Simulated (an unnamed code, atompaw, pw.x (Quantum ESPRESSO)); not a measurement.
## tin (Sn): does the PAW (atompaw) potential hold in the solid?

* Element: Sn (Z = 50)
* Generator: atompaw 4.2.0.5
* Type: PAW
* Functional: PBE
* Relativity: scalar-relativistic
* Frozen core: [Kr] 4d10
* Valence charge: 4
* Reference configuration: 5s2 5p2
* Partial waves: 5s (bound): rc 1.90 bohr; 5s channel at 2.1 Ry: rc 2.70 bohr; 5p (bound): rc 2.70 bohr; 5p channel at 1.1 Ry: rc 2.70 bohr; 5d channel at 0.15 Ry: rc 2.65 bohr
* Local potential: ultrasoft scheme with l = 3 at 0 Ry, radius 2.35 bohr
* Core correction: smooth core density matched at 2.70 bohr
* Augmentation charge: besselshape compensation charge, radius 2.00 bohr; PAW radius 2.70 bohr; waves and projectors: custom polynom2 7 10 vanderbiltortho

Atomic tests: cutoffs needed: 15 Ry and 21 Ry (the cutoffs (Ry, on a coarse ladder) from which the occupation-weighted sum of valence levels, in a spherical-Bessel basis at the reference potential, stays within 10 and 1 mRy of its value at 400 Ry); ghost test: no extra level below or beside the all-electron valence levels (s, p, d, f tested) (spherical-Bessel basis up to 400 Ry, 20 bohr box); lowest eigenvalue of the overlap operator: 0.70 (s channel).

Crystal test: fcc Sn in pw.x 7.5, no spin, 12³ k-points, Fermi–Dirac smearing 0.01 Ry, cutoffs 40/400 Ry. The reference is all-electron LAPW (unnamed code) with the same functional, mesh and smearing; V0 and B0 come from Birch–Murnaghan fits to the pressures at five volumes. Errors are pseudo minus all-electron; Δ is the rms difference of the E(V) curves that follow from these fits, minima aligned, over ±6 % about the mean V0. Mesh and smearing are coarse, so the numbers serve the comparison and aren't converged zero-temperature values; the lattice is a test structure that the element need not adopt.

| V (Å³/atom) | P all-electron (GPa) | P pseudo (GPa) |
| --- | --- | --- |
| 26.589 | 2.74 | 1.45 |
| 27.288 | 1.28 | 0.09 |
| 27.988 | 0.02 | -1.08 |
| 28.688 | -1.06 | -2.09 |
| 29.387 | -1.99 | -2.95 |

All-electron: a0 = 4.820 Å (V0 = 28.00 Å³/atom), B0 = 46.5 GPa.

Pseudopotential: mean pressure error (GPa): -1.12; a0 (Å): 4.782; a0 error (%): -0.80; B0 error (%): +5.1; Δ (meV/atom): 6.9. This is a poor potential for the solid. The logarithmic derivative shows an extra or strongly shifted pseudo pole above the reference energy (d near 1.99 Ry).

Task: At the middle volume, how do free energy and pressure move when the wave cutoff is lowered (ecutrho held at 400 Ry)?

Result:

| cutoff (Ry) | shift of F (meV/atom) | shift of P (GPa) |
| --- | --- | --- |
| 18 | +15.7 | -0.52 |
| 24 | +2.5 | -0.01 |
| 32 | +0.9 | -0.03 |

Input at the middle volume:

```
&control
  calculation='scf', prefix='x', pseudo_dir='./', outdir='./tmp', tstress=.true., disk_io='none'
/
&system
  ibrav=0, nat=1, ntyp=1, ecutwfc=40, ecutrho=400, nbnd=9,
  occupations='smearing', smearing='fd', degauss=0.01
/
&electrons
  conv_thr=1e-09, mixing_beta=0.4, electron_maxstep=70
/
ATOMIC_SPECIES
Sn 1.0 Sn.UPF
CELL_PARAMETERS angstrom
  0.00000000 2.40979791 2.40979791
  2.40979791 0.00000000 2.40979791
  2.40979791 2.40979791 0.00000000
ATOMIC_POSITIONS crystal
Sn 0.0000 0.0000 0.0000
K_POINTS automatic
12 12 12 0 0 0
```

```bash
pw.x < Sn.scf.in > Sn.scf.out
```

Lines of the output:

```
Message from routine setup:
     using ibrav=0 with symmetry is DISCOURAGED, use correct ibrav instead
     lattice parameter (alat)  =       6.4401  a.u.
     unit-cell volume          =     188.8724 (a.u.)^3
     number of electrons       =         4.00
     number of Kohn-Sham states=            9
     kinetic-energy cutoff     =      40.0000  Ry
     charge density cutoff     =     400.0000  Ry
     scf convergence threshold =      1.0E-09
     Exchange-correlation= SLA PW PBX PBC
     number of k points=    72  Fermi-Dirac smearing, width (Ry)=  0.0100
     iteration #  1     ecut=    40.00 Ry     beta= 0.40
     c_bands:  1 eigenvalues not converged
     total energy              =    -333.88878132 Ry
     estimated scf accuracy    <       0.00219864 Ry
     iteration #  2     ecut=    40.00 Ry     beta= 0.40
     total energy              =    -333.88868428 Ry
     estimated scf accuracy    <       0.00065593 Ry
     iteration #  3     ecut=    40.00 Ry     beta= 0.40
     total energy              =    -333.88871840 Ry
     estimated scf accuracy    <       0.00000380 Ry
     iteration #  4     ecut=    40.00 Ry     beta= 0.40
     total energy              =    -333.88872728 Ry
     estimated scf accuracy    <       0.00000022 Ry
     iteration #  5     ecut=    40.00 Ry     beta= 0.40
     total energy              =    -333.88872748 Ry
     estimated scf accuracy    <       0.00000027 Ry
     iteration #  6     ecut=    40.00 Ry     beta= 0.40
     total energy              =    -333.88872752 Ry
     estimated scf accuracy    <          1.0E-09 Ry
     iteration #  7     ecut=    40.00 Ry     beta= 0.40
     the Fermi energy is     6.1703 ev
!    total energy              =    -333.88872752 Ry
     estimated scf accuracy    <          5.6E-11 Ry
     smearing contrib. (-TS)   =      -0.00292735 Ry
     The total energy is F=E-TS. E is the sum of the following terms:
     one-electron contribution =       3.92462337 Ry
     hartree contribution      =       0.06305957 Ry
     xc contribution           =      -2.83577125 Ry
     ewald contribution        =      -8.05446636 Ry
     one-center paw contrib.   =    -326.98324550 Ry
     convergence has been achieved in   7 iterations
          total   stress  (Ry/bohr**3)                   (kbar)     P=      -10.84
     Message from routine punch:
     Nothing written, as per user request (disk_io='none')
```

The run at the middle volume (72 k-points, 7 iterations) took about 6 s on one core of a shared host (Intel(R) Xeon(R) 6975P-C, 192 threads, 378 GiB, load 49).
